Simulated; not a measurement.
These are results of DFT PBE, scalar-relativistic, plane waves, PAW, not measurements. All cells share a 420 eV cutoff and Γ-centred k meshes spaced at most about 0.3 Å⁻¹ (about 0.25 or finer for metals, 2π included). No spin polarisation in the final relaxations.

These are static total energies at zero pressure.

Two forms of Ti₂NO were relaxed alike.

A. Space group R-3m (No. 166), trigonal, a = 3.020 Å, c = 14.936 Å. Around Ti lie 3 N at 2.06 Å, 3 O at 2.23 Å and 3 Ti at 2.81 Å; N is surrounded by 6 Ti at 2.06 Å; around O lie 6 Ti at 2.23 Å.

B. Space group P4/mmm (No. 123), tetragonal, a = 3.014 Å, c = 4.262 Å. Ti on its first site is surrounded by 2 N at 2.13 Å and 4 O at 2.13 Å; Ti on its second site has 2 O at 2.13 Å and 4 N at 2.13 Å; N is surrounded by 6 Ti at 2.13 Å; O has 6 Ti at 2.13 Å.

**Question.** Which placement of the atoms is lower in energy, and by how much?

**Answer.** A is lower, by 89 meV/atom. The two share one framework of sites and differ in which element sits where. A has N and O ordered on rock salt sites, space group R-3m (No. 166), 9.8 Å³/atom and no gap on its mesh; B has N and O ordered on rock salt sites, space group P4/mmm (No. 123), 9.7 Å³/atom and no gap. Counting N or O atoms around Ti (for each partner element, those within 1.25 times its shortest distance or 1.15 times the sum of covalent radii, where it is the nearest in units of that sum or under 1.3), A and B both have Ti 6. Both come from invented guesses.

In R-3m, P4/mmm an odd number of electrons in the primitive cell allows no gap without spin; a larger cell or a magnetic state could open one. Cells relaxed within their symmetry can be saddle points.

Timing: of two of the runs behind this (PBE cell relaxation; inputs of 4 atoms), the shorter took 60 s of wall time and the longer 2 min, on one thread of Intel Xeon Platinum 8375C (Ice Lake). Launch command: `dft run input.yaml --threads 1 --pin off --max-ram 2560MiB --backend cpu --events-out ev --progress --plain --runs-dir out`. The hosts were shared with other jobs. The program was a development build.
